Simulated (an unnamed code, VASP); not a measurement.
## SiGe2 in two plane-wave programs

One calculation is typed for both programs; each brings its own data sets. How far apart do they land? The cell is generated by rule, not measured, and may not be a known phase. The cell is taken from a series of runs on this material, whose earlier steps may have relaxed, scaled, displaced or heated it; both programs get it as it stands.

Program: the unnamed code. Level of theory: plane waves, with VASP 6.6.1 beside it; r2SCAN. Results are calculated unless marked as measured.

The structure was built from a prototype and need not be the compound's stable phase.

### 1. Set-up

The structure is orthorhombic, space group Ibam (No. 72). The conventional cell has a = 7.478 Å, b = 10.576 Å, c = 7.478 Å, α = 90.00°, β = 90.00°, γ = 90.00°. Nearest to Si lie 4 Ge at 2.24 to 2.47 Å. Nearest to Ge lie 2 Si at 2.24 to 2.46 Å. Nearest to Ge lie 2 Si at 2.47 Å and 1 Ge at 2.54 Å. Farther neighbours are not listed.

### 2. The unnamed code: single point, r2SCAN

The unnamed code runs on its default PAW (the set named soft_2) files.

A single point takes one fixed geometry, so differences don't come from the geometry; what else differs is listed under the comparison.

The input, input.yaml:

```yaml
crystal:
  lattice:
    - [5.2880224348, 5.2880224348, 0.0]
    - [5.2880224348, 0.0, 5.2880224348]
    - [5.2880224348, 0.0, -5.2880224348]
  atoms:
    - { symbol: Si, position: [0.0, 0.5444996207, 0.5] }
    - { symbol: Si, position: [0.0, -0.0444996207, 1.0] }
    - { symbol: Si, position: [0.5, 0.2055003793, 0.75] }
    - { symbol: Si, position: [0.5, 0.7944996207, 0.25] }
    - { symbol: Ge, position: [0.1791884821, 0.1698253811, 0.910405759] }
    - { symbol: Ge, position: [0.3208115179, 0.5801746189, 0.339594241] }
    - { symbol: Ge, position: [0.75, 0.2052311401, 0.875] }
    - { symbol: Ge, position: [0.75, 0.5447688599, 0.375] }
    - { symbol: Ge, position: [0.3208115179, 0.5990138632, 0.839594241] }
    - { symbol: Ge, position: [0.1791884821, 0.1509861368, 0.410405759] }
    - { symbol: Ge, position: [0.75, 0.2052311401, 0.375] }
    - { symbol: Ge, position: [0.75, 0.5447688599, 0.875] }
kpoints:
  mp_grid: { grid: [8, 8, 8] }
hamiltonian:
  xc: r2scan
scf:
  occupations: { method: methfessel_paxton, width: 0.2 }
output:
  forces: true
  stress: true
  eigenvalues: true
```

Launch:

```sh
> dft run input.yaml --threads 8 --pin off --max-ram 14336MiB --backend cpu --events-out ev --progress --plain --runs-dir out
```

Numbers of over 12 decimals in the logs are rounded to 6 here.

What it wrote:

```text
Engine: dft, aarch64-unknown-linux-gnu
Pseudopotentials: kind: paw
Pseudopotential: Si, paw, valence charge 4, recommended cutoff 500 eV (meta_gga), Si.paw
Pseudopotential: Ge, paw, valence charge 14, recommended cutoff 500 eV (meta_gga), Ge.paw
Functional definition: r2SCAN
  parameter k0 = 0.174
  parameter k1 = 0.065
  parameter a1 = 4.9479
  exchange = r2scan_x(k0 = k0, k1 = k1, a1 = a1)
  correlation = r2scan_c
Crystal: 12 atoms, lattice volume = 295.740 Å³
Basis set: ecut = 500 eV, 7583 PW (Γ), exchange–correlation on 240×240×240 points (64 copies of the dense FFT grid, shifted against one another)
Bands: 77, of which v1, the nominal top of the filled ones, is band 64 counted from 1 (63 counted from 0)
Symmetry: 8 space group operations
Space group: Ibam (ITA 72), of the structure as read, at distance tolerance 6.7e-5 Å
k-points: 95 of 512
Non-local potential: Si, projectors of the file, l = 0: 2, l = 1: 2, l = 2: 2
Non-local potential: Ge, projectors of the file, l = 0: 2, l = 1: 2, l = 2: 3, l = 3: 1
PAW form: soft (Blöchl's): semilocal exchange-correlation on the pseudo side does not see the compensation charge
PAW frozen core: Si, regenerated for the run's functional (the file was generated under x = pbe(κ = 0.804, μ = 0.219515), c = pbe(β = 0.066725))
PAW frozen core: Ge, regenerated for the run's functional (the file was generated under x = pbe(κ = 0.804, μ = 0.219515), c = pbe(β = 0.066725))
PAW one-centre angular grid: Si, 302 points (default); XC on 160 Gauss nodes
PAW one-centre angular grid: Ge, 590 points (default); XC on 160 Gauss nodes
Initial density: superposition of atomic densities (neutral atoms: chi_scale 0, normalization atom), corrected by the library's trained network
Initial wavefunctions: pseudopotential atomic-orbital guess
Functional: x = r2scan, c = r2scan; τ floored in thin density (d = 2e-4 eV/Å³)
SCF iter   1: F=—  HF=-36970.947998 eV  |F-HF|=—  |Δ(HF+E_count)|=         —  Δρ=6.89e-3  dr2=1.76e-1  dr2_τ=2.44e-2  ethr=1.77e-3  ⟨swp⟩=6.2  Hψ=27432  notcnv=0
preconditioner: auto → LDOS  [metal: Δε(μ)=0.003 eV  Ē_g=7.656 eV  σ=0.200 eV  W_gap=0.01  n_scr=58 (ndim 8)  ℏωp=15.0 eV  f_vac=0.020  D(μ)=5.30/eV (n_scr^D=26)  β→1.0]
SCF iter   2: F=—  HF=-36971.016675 eV  |F-HF|=—  |Δ(HF+E_count)|=   6.87e-2  S|Δr|=    0.00e0  Δρ=3.86e-3  dr2=4.38e-2  dr2_τ=4.97e-4  ethr=1.38e-4  ⟨swp⟩=2.0  Hψ=15431  notcnv=0  defer=322
SCF iter   3: F=—  HF=-36970.976468 eV  |F-HF|=—  |Δ(HF+E_count)|=   4.02e-2  S|Δr|=    0.00e0  Δρ=1.07e-3  dr2=2.00e-3  dr2_τ=4.37e-5  ethr=3.42e-5  ⟨swp⟩=2.0  Hψ=13076  notcnv=0  defer=322
SCF iter   4: F=—  HF=-36970.975646 eV  |F-HF|=—  |Δ(HF+E_count)|=   8.22e-4  S|Δr|=    0.00e0  Δρ=1.98e-4  dr2=1.32e-4  dr2_τ=2.06e-6  ethr=1.56e-6  ⟨swp⟩=2.0  Hψ=13081  notcnv=0  defer=322
SCF iter   5: F=—  HF=-36970.975741 eV  |F-HF|=—  |Δ(HF+E_count)|=   9.46e-5  S|Δr|=    0.00e0  Δρ=5.50e-5  dr2=1.70e-5  dr2_τ=2.37e-7  ethr=1.03e-7  ⟨swp⟩=2.0  Hψ=9288  notcnv=0  defer=322
SCF iter   6: F=—  HF=-36970.975715 eV  |F-HF|=—  |Δ(HF+E_count)|=   2.63e-5  S|Δr|=    0.00e0  Δρ=1.52e-5  dr2=7.86e-7  dr2_τ=1.09e-8  ethr=1.32e-8  ⟨swp⟩=2.2  Hψ=10931  notcnv=0  defer=289
SCF iter   7: F=-36970.975716 eV  HF=-36970.975716 eV  |F-HF|=2.52e-8  |Δ(HF+E_count)|=   1.04e-6  S|Δr|=    0.00e0  Δρ=3.80e-6  dr2=4.70e-8  dr2_τ=7.08e-10  ethr=7.81e-11  ⟨swp⟩=11.1  Hψ=33714  notcnv=0
SCF 1 converged in 7 iterations: F = -36970.975716 eV  dr2 = 4.70e-8
  greatest PAW one-centre occupation: 0.998 electrons in one spin orbital (limit 2), on the Ge atom at site 11 (counted from 0), in its partial waves of l = 2
SCF converged after 7 iterations
Stability not checked: this state was not tested for a lower state beside it, because cold or Methfessel-Paxton smearing, or corrected tetrahedra, fill the levels in a way that the test cannot read (fill_not_monotonic; see scf.lower_state_search)
Free energy (F): -36970.975716 eV
Harris-Foulkes:  -36970.975716 eV  (|F-HF|=2.52e-8)
Internal energy: -36970.972057 eV  (E = F + TS)
E sigma→0 (E₀):  -36970.974801 eV
Entropy (-TS):   -0.003658 eV (-0.305 meV/atom)
Fermi energy:    6.323633 eV
--- Per-component energies (eV) ---
  E_band       = -1474.616774
  E_kinetic    = 1031.510797
  E_local      = -22203.390650  (includes V_loc(G=0)·N_el)
  E_nonlocal   = 3442.760361
  E_hartree    = 9764.255470
  E_xc         = -749.260750
  E_vxc        = -730.440451  (∫ρ·V_xc dr)
  E_paw        = -18333.060183  (= ΣΔE_a)
  E_vpaw       = -2582.789483  (= ΣTr[D̂ρ^β])
  E_aug_tail   = 0.000163  (compensation charges beyond the density's cutoff)
  E_vtau       = 39.222888  (kinetic-family band-sum trace: ∫τ·v_τ [+ j·A + Jᵃ·Aᵃ] dr)
  E_ewald      = -9914.795407
  E_core_change = -8.991858  (= ΣΔE_core)
  E_smearing   = -0.003658  (= −TS)
  E_closure    = -0.000000  (closes the sum)
  Σ components = -36970.975716   (vs F -36970.975716, Δ=0.00e0)
--- Forces (eV/Å), atoms counted from 1 ---
  atom   1  Si    -0.81485319    -0.99750653    -0.81485319
  atom   2  Si     0.81485319    -0.99750653     0.81485319
  atom   3  Si     0.81485319     0.99750653     0.81485319
  atom   4  Si    -0.81485319     0.99750653    -0.81485319
  atom   5  Ge    -0.22748435    -1.71725690    -0.22748435
  atom   6  Ge     0.22748435     1.71725690     0.22748435
  atom   7  Ge     0.06581138     0.00000000     0.06581138
  atom   8  Ge    -0.06581138     0.00000000    -0.06581138
  atom   9  Ge    -0.22748435     1.71725690    -0.22748435
  atom  10  Ge     0.22748435    -1.71725690     0.22748435
  atom  11  Ge     0.06581138     0.00000000     0.06581138
  atom  12  Ge    -0.06581138     0.00000000    -0.06581138
  max |Σ_I F_I| component: 4.34e-16 eV/Å
--- Stress (GPa, compression-positive) ---
       -3.287413       0.000000       1.217926
        0.000000      -0.731737       0.000000
        1.217926      -0.000000      -3.287413
  P = ⅓ Tr σ = -2.4355 GPa (-24.355 kbar)
--- Band table (eV; the first three rows and the last of 95) ---
  k-point 0: bands = [... 60 lower, 6.4614, 6.5109, 6.7688, 6.8861, 6.9456, 7.1638, 7.1852, 7.8100, ... 9 higher]
  k-point 1: bands = [... 60 lower, 6.1278, 6.2966, 6.5089, 6.9134, 7.1360, 7.4173, 7.4965, 7.8497, ... 9 higher]
  k-point 2: bands = [... 60 lower, 5.8090, 5.9902, 6.0114, 6.8147, 6.8906, 7.3430, 7.6843, 7.8985, ... 9 higher]
  k-point 94: bands = [... 60 lower, 4.8322, 4.8537, 5.6586, 6.1069, 6.4419, 6.6616, 7.7046, 7.8617, ... 9 higher]
```

Run time: 64 s. Hardware: 8 threads of Arm Neoverse N1, shared host; peak memory 3.7 GiB.

Reading the cycles: dr2 is the Hartree energy of the density residual (eV), the measure of convergence; HF is the Harris–Foulkes estimate of the energy, which meets the free energy F at convergence.

The run ends at a pressure of -2.44 GPa, with forces up to 1.7 eV/Å.

### 3. VASP: single point, r2SCAN

The same cell, functional, mesh and smearing now go to VASP, with its own data sets.

Lines of VASP's logs that name or quote its potential files are left out.

The input, INCAR:

```
SYSTEM = SiGe2
PREC = Accurate
ENCUT = 550
EDIFF = 1E-06
NELM = 120
ISMEAR = 1
SIGMA = 0.2
LREAL = .FALSE.
ALGO = Normal
METAGGA = R2SCAN
LASPH = .TRUE.
NBANDS = 79
LORBIT = 11
LWAVE = .FALSE.
LCHARG = .FALSE.
ISIF = 2
GGA_COMPAT = .FALSE.
LMIXTAU = .TRUE.
KPAR = 2
```

The input, POSCAR:

```
SiGe2
1.0
    5.2880224348      5.2880224348      0.0000000000
    5.2880224348      0.0000000000      5.2880224348
    5.2880224348      0.0000000000     -5.2880224348
Si Ge
4 8
Direct
    0.0000000000      0.5444996207      0.5000000000
    0.0000000000      0.9555003793      1.0000000000
    0.5000000000      0.2055003793      0.7500000000
    0.5000000000      0.7944996207      0.2500000000
    0.1791884821      0.1698253811      0.9104057590
    0.3208115179      0.5801746189      0.3395942410
    0.7500000000      0.2052311401      0.8750000000
    0.7500000000      0.5447688599      0.3750000000
    0.3208115179      0.5990138632      0.8395942410
    0.1791884821      0.1509861368      0.4104057590
    0.7500000000      0.2052311401      0.3750000000
    0.7500000000      0.5447688599      0.8750000000
```

The input, KPOINTS:

```
Automatic mesh
0
Gamma
8 8 8
0 0 0
```

PAW data sets: Si and Ge_d (PBE family, release 64).

Launch:

```sh
> mpirun -np 2 vasp_std
```

What it wrote:

```text
[banner, memory and clock lines left out]
running    2 mpi-ranks, on    1 nodes
 distrk:  each k-point on    1 cores,    2 groups
 distr:  one band on    1 cores,    1 groups

 POSCAR found type information on POSCAR SiGe
 POSCAR found :  2 types and      12 ions
|                                                                             |
|               ----> ADVICE to this user running VASP <----                  |
|                                                                             |
|     You enforced a specific xc type in the INCAR file but a different       |
|     [... a line on the potential file left out ...]
|     I HOPE YOU KNOW WHAT YOU ARE DOING!                                     |
|                                                                             |

 LDA part: xc-table for (None), standard interpolation
 POSCAR, INCAR and KPOINTS ok, starting setup
 FFT: planning ... GRIDC
 FFT: planning ... GRID_SOFT
 FFT: planning ... GRID
 WAVECAR not read
 entering main loop
       N       E                     dE             d eps       ncg     rms          rms(c)
DAV:   1     0.164070033030E+04    0.16407E+04   -0.59277E+04 19267   0.394E+03
DAV:   2     0.204733700003E+03   -0.14360E+04   -0.13744E+04 15010   0.119E+03
DAV:   3    -0.115870580726E+03   -0.32060E+03   -0.30567E+03 15706   0.267E+02
DAV:   4    -0.149911835668E+03   -0.34041E+02   -0.32762E+02 17844   0.927E+01
DAV:   5    -0.151319262712E+03   -0.14074E+01   -0.13928E+01 17108   0.206E+01    0.938E+00
DAV:   6    -0.143054589638E+03    0.82647E+01   -0.21051E+00 16791   0.122E+01    0.559E+00
DAV:   7    -0.131516772530E+03    0.11538E+02   -0.31177E+00 16334   0.873E+00    0.181E+00
DAV:   8    -0.134346280148E+03   -0.28295E+01   -0.66029E-01 16324   0.402E+00    0.117E+00
DAV:   9    -0.136452370476E+03   -0.21061E+01   -0.53672E-01 19471   0.385E+00    0.518E-01
DAV:  10    -0.137520632099E+03   -0.10683E+01   -0.64516E-01 15563   0.418E+00    0.419E-01
DAV:  11    -0.137350930897E+03    0.16970E+00   -0.17058E-01 16251   0.200E+00    0.380E-01
DAV:  12    -0.137395316430E+03   -0.44386E-01   -0.14242E-02 17337   0.735E-01    0.269E-01
DAV:  13    -0.137516688791E+03   -0.12137E+00   -0.15589E-01 15597   0.165E+00    0.161E-01
DAV:  14    -0.137526765923E+03   -0.10077E-01   -0.13456E-02 16277   0.714E-01    0.139E-01
DAV:  15    -0.137529189735E+03   -0.24238E-02   -0.13424E-03 17343   0.305E-01    0.109E-01
DAV:  16    -0.137529657362E+03   -0.46763E-03   -0.37648E-04 16582   0.112E-01    0.708E-02
DAV:  17    -0.137527111373E+03    0.25460E-02   -0.12365E-03 15906   0.511E-01    0.435E-02
DAV:  18    -0.137530746814E+03   -0.36354E-02   -0.31044E-03 15724   0.207E-01    0.249E-02
DAV:  19    -0.137530797754E+03   -0.50940E-04   -0.14602E-04 17328   0.529E-02    0.715E-03
DAV:  20    -0.137530853423E+03   -0.55669E-04   -0.27665E-05 13216   0.463E-02    0.491E-03
DAV:  21    -0.137530865827E+03   -0.12404E-04   -0.16046E-05 12351   0.396E-02    0.365E-03
DAV:  22    -0.137530871237E+03   -0.54099E-05   -0.74788E-06 15127   0.161E-02    0.243E-03
DAV:  23    -0.137530872325E+03   -0.10880E-05   -0.92819E-07 10363   0.666E-03    0.144E-03
DAV:  24    -0.137530872858E+03   -0.53355E-06   -0.31534E-07  9192   0.793E-03
   1 F= -.13753087E+03 E0= -.13752967E+03  d E =-.359836E-02
```

From OUTCAR (step 3):

```text
ion  position               nearest neighbor table
   1  0.000  0.544  0.500-   6 2.24  10 2.46   8 2.47  12 2.47
   2  0.000  0.956  0.000-   9 2.24   5 2.46   7 2.47  11 2.47
   3  0.500  0.206  0.750-   5 2.24   9 2.46   7 2.47  11 2.47
   4  0.500  0.794  0.250-  10 2.24   6 2.46   8 2.47  12 2.47
   5  0.179  0.170  0.910-   3 2.24   2 2.46
   6  0.321  0.580  0.340-   1 2.24   4 2.46
   7  0.750  0.205  0.875-   2 2.47   3 2.47  12 2.54
   8  0.750  0.545  0.375-   1 2.47   4 2.47  11 2.54
   9  0.321  0.599  0.840-   2 2.24   3 2.46
  10  0.179  0.151  0.410-   4 2.24   1 2.46
  11  0.750  0.205  0.375-   2 2.47   3 2.47   8 2.54
  12  0.750  0.545  0.875-   1 2.47   4 2.47   7 2.54

  LATTYP: Found a face centered cubic cell.
 ALAT       =    10.5760448696

 Subroutine GETGRP returns: Found  8 space group operations
 (whereof  2 operations were pure point group operations)

The static configuration has the point symmetry C_1h.
 The point group associated with its full space group is D_2h.

 Found     95 irreducible k-points:

   k-points           NKPTS =     95   k-points in BZ     NKDIM =     95   number of bands    NBANDS=     79

   dimension x,y,z NGX =    60 NGY =   60 NGZ =   60
   dimension x,y,z NGXF=   120 NGYF=  120 NGZF=  120

   ENCUT  =  550.0 eV  40.42 Ry    6.36 a.u.  14.30 14.30 14.30*2*pi/ulx,y,z

   NELECT =     128.0000    total number of electrons

 k-points in reciprocal lattice and weights: Automatic mesh
   0.00000000  0.00000000  0.00000000       0.002
   0.12500000  0.00000000  0.00000000       0.004
   0.12500000  0.12500000  0.12500000       0.008
   0.25000000  0.00000000  0.00000000       0.004
   0.25000000  0.25000000  0.25000000       0.008
   0.37500000  0.00000000  0.00000000       0.004
   0.37500000  0.37500000  0.37500000       0.008
   0.50000000  0.00000000  0.00000000       0.002
   0.50000000  0.50000000  0.50000000       0.004
[...]
-0.25000000  0.25000000  0.25000000       0.008
   0.25000000  0.50000000  0.50000000       0.004

 average (electrostatic) potential at core
       1 -88.8166       2 -88.8166       3 -88.8166       4 -88.8166       5 -80.2689
       6 -80.2689       7 -80.3056       8 -80.3056       9 -80.2689      10 -80.2689
      11 -80.3056      12 -80.3056

 E-fermi :   4.0091

 k-point     1 :       0.0000    0.0000    0.0000
  band No.  band energies     occupation
    ...
     56       1.0105      2.00000
     57       1.2804      2.00000
     58       1.5113      2.00000
     59       1.7115      2.00000
     60       3.7380      2.06654
     61       4.1384      0.12058
     62       4.1964     -0.03444
     63       4.4545     -0.00717
     64       4.5724     -0.00050
     65       4.6293     -0.00010
    ...

 k-point     2 :       0.1250    0.0000    0.0000
  band No.  band energies     occupation
    ...
     58       1.2689      2.00000
     59       2.0930      2.00000
     60       2.7377      2.00000
     61       3.7500      2.06951
     62       4.0173      0.93105
     63       4.3215     -0.04963
     64       4.4538     -0.00728
     65       4.5681     -0.00056
     66       5.0996     -0.00000
     67       5.5658     -0.00000
    ...

 k-point     3 :       0.1250    0.1250    0.1250
  band No.  band energies     occupation
    ...
     58       1.4569      2.00000
     59       1.9476      2.00000
     60       3.4216      2.00026
     61       3.5324      2.00384
     62       3.9207      1.67298
     63       4.1728      0.01081
     64       4.3925     -0.02071
     65       4.7598     -0.00000
     66       4.8212     -0.00000
     67       5.2525     -0.00000
    ...

  Total       -6.1125948     -1.4173718     -6.1125948      0.0000000      0.0000000      2.2670849
  in kB      -33.1151198     -7.6786438    -33.1151198      0.0000000      0.0000000     12.2819832
  external PRESSURE =     -24.6362945 kB  Pullay stress =       0.0000000 kB

  energy-cutoff  :      550.00
  volume of cell :      295.74
      direct lattice vectors                 reciprocal lattice vectors
     5.288022435  5.288022435  0.000000000     0.000000000  0.189106611  0.000000000
     5.288022435  0.000000000  5.288022435     0.094553305 -0.094553305  0.094553305
     5.288022435  0.000000000 -5.288022435     0.094553305 -0.094553305 -0.094553305

 POSITION                                       TOTAL-FORCE (eV/Angst)
 -----------------------------------------------------------------------------------
      5.52334      0.00000      0.23531        -0.814664     -0.996951     -0.814664
      5.05271      0.00000      5.05271         0.814664     -0.996951      0.814664
      7.69672      2.64401     -2.87933         0.814664      0.996951      0.814664
      8.16735      2.64401      2.87933        -0.814664      0.996951     -0.814664
      6.65984      0.94755     -3.91621        -0.227877     -1.726373     -0.227877
      6.56022      1.69646      1.27219         0.227877      1.726373      0.227877
      9.67830      3.96602     -3.54175         0.063903     -0.000000      0.063903
      8.82978      3.96602      0.89774        -0.063903      0.000000     -0.063903
      9.30385      1.69646     -1.27219        -0.227877      1.726373     -0.227877
      3.91621      0.94755     -1.37182         0.227877     -1.726373      0.227877
      7.03429      3.96602     -0.89774         0.063903     -0.000000      0.063903
     11.47379      3.96602     -1.74627        -0.063903     -0.000000     -0.063903
 -----------------------------------------------------------------------------------
    total drift:                               -0.000000     -0.000000     -0.000000

  FREE ENERGIE OF THE ION-ELECTRON SYSTEM (eV)
  ---------------------------------------------------
  free  energy   TOTEN  =      -137.5308728581 eV

  energy  without entropy=     -137.5272745015  energy(sigma->0) =     -137.52967341

 total charge
# of ion       s       p       d       tot
------------------------------------------
    1        0.783   0.852   0.000   1.636
    2        0.783   0.852   0.000   1.636
    3        0.783   0.852   0.000   1.636
    4        0.783   0.852   0.000   1.636
    5        1.173   1.117  10.002  12.292
    6        1.173   1.117  10.002  12.292
    7        1.179   1.062  10.018  12.258
    8        1.179   1.062  10.018  12.258
    9        1.173   1.117  10.002  12.292
   10        1.173   1.117  10.002  12.292
   11        1.179   1.062  10.018  12.258
   12        1.179   1.062  10.018  12.258
--------------------------------------------------
tot         12.541  12.126  80.077 104.744

[... 3 further parts left out ...]
```

The run ends at a pressure of -2.46 GPa, with forces up to 1.8 eV/Å.

### 4. Differences

Known differences besides the potentials themselves: VASP keeps PBE cores, the unnamed code makes them for the functional; the cutoff is 500 eV in the unnamed code and 550 eV in VASP. Total energies have different zeros and are not compared.

Both answers:

| quantity | unnamed code | VASP | difference |
| --- | --- | --- | --- |
| pressure (GPa) | -2.44 | -2.46 | +0.03 |

Forces on 7 of the 12 atoms, those with the largest forces and the largest differences (eV/Å; atoms numbered as in POSCAR):

| atom | unnamed code x, y, z | VASP x, y, z |
| --- | --- | --- |
| Si1 | -0.815, -0.998, -0.815 | -0.815, -0.997, -0.815 |
| Si2 | 0.815, -0.998, 0.815 | 0.815, -0.997, 0.815 |
| Si3 | 0.815, 0.998, 0.815 | 0.815, 0.997, 0.815 |
| Ge5 | -0.227, -1.717, -0.227 | -0.228, -1.726, -0.228 |
| Ge6 | 0.227, 1.717, 0.227 | 0.228, 1.726, 0.228 |
| Ge9 | -0.227, 1.717, -0.227 | -0.228, 1.726, -0.228 |
| Ge10 | 0.227, -1.717, 0.227 | 0.228, -1.726, 0.228 |

The forces differ by 3.2 meV/Å r.m.s., which is 0.4 % of the r.m.s. force of 0.776 eV/Å (both taken over all components).

### 5. Summary of results

| Item | Value |
| --- | --- |
| r.m.s. force difference (single point, r2SCAN) | 0.41 % of the r.m.s. force |

In words: The r.m.s. force difference is 0.41 % of the r.m.s. force (single point, r2SCAN), within the 3 % picked in this series as the mark of a large difference. Such differences can come from data sets, numerical settings and the points named under the comparisons, not from the functional's error against experiment.

[Lines on the potential files, build, host, timing and source positions are cut from VASP's logs without a mark.]

[Logs are printed without paths, hosts, clocks, repeated set-up lines and the standing remarks that a program may print on its own settings, such as how far it seeks lower states.]

[Hosts, paths, dates, database ids (printed as entryN), source tags and the programs' standing remarks are cut or masked in the printed files.]

[VASP runs that did not converge can be left out without a line of their own.]
